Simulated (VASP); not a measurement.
# NiO: energy and pressure at two fixed cells

NiO, R3m (no. 160), 2 atoms in the cell. RVV10; PAW potentials Ni, O (PBE set).

The cell is changed on purpose: last atom moved by 0.05 Å along a1+a2+a3.

Second cell: the displaced cell, volume scaled by 1.03.

## Input

INCAR:
```
SYSTEM = NiO
PREC = Accurate
ENCUT = 1200
EDIFF = 1E-8
ISMEAR = 0
SIGMA = 0.02
LREAL = .FALSE.
LASPH = .TRUE.
GGA_COMPAT = .FALSE.
ALGO = Normal
NELM = 150
ISIF = 2
LWAVE = .FALSE.
LCHARG = .FALSE.
ISPIN = 2
MAGMOM = 1 0
LORBIT = 11
LMAXMIX = 4
GGA = ML
LUSE_VDW = .TRUE.
IVDW_NL = 2
BPARAM = 6.3
CPARAM = 0.0093
NBANDS = 19
KPAR = 4
ADDGRID = .TRUE.
```

KPOINTS:
```
Automatic mesh
0
Gamma
  12 12 12
  0 0 0
```

POSCAR.step1:
```
NiO
1.0
    0.0000000000      2.1065554761      2.1065554761
    2.1065554761      0.0000000000      2.1065554761
    2.1065554761      2.1065554761      0.0000000000
Ni O
1 1
Direct
    0.0000000000      0.0000000000      0.0000000000
    0.5069196700      0.5069196700      0.5069196700
```

POSCAR.step2:
```
NiO
1.0
    0.0000000000      2.0859016414      2.0859016414
    2.0859016414      0.0000000000      2.0859016414
    2.0859016414      2.0859016414      0.0000000000
Ni O
1 1
Direct
    0.0000000000      0.0000000000      0.0000000000
    0.5069196700      0.5069196700      0.5069196700
```

Commands (each step's output is kept before the next begins):
```
cat potpaw_PBE.64/Ni/POTCAR potpaw_PBE.64/O/POTCAR > POTCAR
cp POSCAR.step1 POSCAR
mpirun -np 4 vasp_std > vasp.out
rm WAVECAR CHG
cp POSCAR.step2 POSCAR
mpirun -np 4 vasp_std > vasp.out
```

## Result

- Energy of the cell in POSCAR.step1 less that of the cell in POSCAR.step2 (eV/atom): -0.0122
- Pressure on the cell in POSCAR.step2 (GPa): 9.6
- Gap of the cell in POSCAR.step2 on the mesh (eV): 0.00
- Moment (μB/cell): 1.68

POSCAR.step1 is the displaced cell, volume scaled by 1.03; POSCAR.step2 is the given cell with its last atom moved by 0.05 A along a1+a2+a3, and the other values belong to it.

Limits: Only one ferromagnetic start was run, so another order may lie lower, and runs that end with different moments don't compare functionals or settings alone; semilocal functionals, and a ferromagnetic order set by the start, often leave transition-metal compounds without the gap that they have; one atom is displaced by 0.05 Å on purpose; pressure, forces and gap belong to that cell (POSCAR.step2), and the energy difference is that of POSCAR.step1 less this one.

VASP 6.6.1 took 336 s on 4 cores (Intel Xeon 6975P-C (Granite Rapids)), a shared host.
